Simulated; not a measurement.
The calculation used an electronic-structure code, DFT PBE, scalar-relativistic, plane waves, PAW, and for the lanthanide a 4f-in-core norm-conserving potential. All cells share a 690 eV cutoff and Γ-centred k meshes spaced about 0.3 Å⁻¹ or finer (0.25 for metals, 2π included). No spin polarisation.

Temperature and zero-point effects are left out.

Two forms of Ho4S were relaxed alike.

A.

```xyz
5
Lattice="3.6589 0.0000 0.0000 -1.8294 3.1687 0.0000 0.0000 0.0000 11.9742" Properties=species:S:1:pos:R:3 pbc="T T T"
Ho    0.0000    2.1125   10.2541
Ho    0.0000    2.1125    4.6010
Ho    1.8294    1.0562    1.7201
Ho    1.8294    1.0562    7.3731
S     0.0000    0.0000    0.0000
```

B.

```xyz
5
Lattice="-2.6508 2.6508 5.0944 2.6508 -2.6508 5.0944 2.6508 2.6508 -5.0944" Properties=species:S:1:pos:R:3 pbc="T T T"
Ho    0.0000    0.0000    2.6362
Ho    0.0000    0.0000    7.5526
Ho    0.0000    2.6508    0.0000
Ho    2.6508    0.0000    0.0000
S     0.0000    0.0000    0.0000
```

Question: Which would you expect to be lower, and how large is the difference?

Answer: A is lower, by 97 meV/atom. A has space group P-3m1 (No. 164), 27.8 Å³/atom and no gap on its mesh; B has space group I4/mmm (No. 139), 28.6 Å³/atom and no gap. Counting Ho atoms around S (those within 1.25 times the shortest such distance or 1.15 times the sum of covalent radii), A and B both have S 6. The denser one is the lower, and pressure would at first widen the difference. Both come from trial cells of a structure search.

With atoms moved at random, A came back. B had no clear such test and can be a saddle point.

The lanthanide is trivalent by construction, without f bands, f moments or other valences.

Wall time of the runs, where recorded: PBE cell relaxation (2 runs, 5 atoms), 82 s each on one thread; PBE phonon run, 5.2 min on 3 threads. They ran on Intel Xeon 6975P-C (Granite Rapids). Launch command of the longest: `dft run input.yaml --threads 3 --pin off --max-ram 8448MiB --backend cpu --events-out ev --progress --plain --runs-dir out`. The times give a sense of scale, and aren't a controlled comparison. The hosts were shared, so the times are rough. The program was a development build.
